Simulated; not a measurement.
# Formation energy of YHSe

```xyz
3
Lattice="3.8389 0.0000 0.0000 -1.9195 3.3246 0.0000 0.0000 0.0000 3.9189" Properties=species:S:1:pos:R:3 pbc="T T T"
Y     0.0000    0.0000    0.0000
H     0.0000    2.2164    0.0000
Se    1.9195    1.1082    1.9595
```

The cell comes from a relaxation on PAW files under the same functional, begun from a database entry that needn't be the ground state.

All numbers are r²SCAN results (scalar-relativistic) from the program, with a Γ-centred 8×8×7 k mesh, Fermi–Dirac smearing of 0.02 eV, no spin polarisation. Methods: LAPW: all electrons, basis error target 0.5 meV/atom; PAW: frozen-core files, cutoff 500 eV; crystal datasets: all electrons, by PAW datasets that the program makes for each cell.

The elements are taken as H H2 gas, Se trigonal Se, Y hcp, each relaxed on PAW files under the same functional and computed by the same method as the compound; zero-point and thermal terms are left out. The functional lacks long-range dispersion, which matters for the layered or molecular reference states.

The PAW files were made under PBE.

(1) What is the formation energy by LAPW, and how far do the other methods lie from it?

(2) Give the LAPW value for one formula unit in kJ/mol.

(3) How does the cell move when LAPW relaxes it further?

Results:

(1) -1.674 eV/atom; PAW +0.1 meV/atom; crystal datasets 0.0 meV/atom. The compound is bound against these elements; other compounds of the system weren't compared.

(2) -1.674 eV/atom × 3 atoms × 96.485 kJ/(mol·eV) = -484.5 kJ/mol, at zero temperature and without zero-point motion.

(3) It takes no step: the LAPW pressure of -0.01 GPa and the forces already lie within the run's tolerances.

Cost: 4 timed runs behind this (inputs of 3 atoms) took 13 to 74 s of wall time each, on one thread of Arm Neoverse V1. Launch command: `dft run input.yaml --threads 1 --pin off --max-ram 3072MiB --backend cpu --events-out ev --progress --plain --runs-dir out`. The hosts were shared with other jobs. The program was a development build.
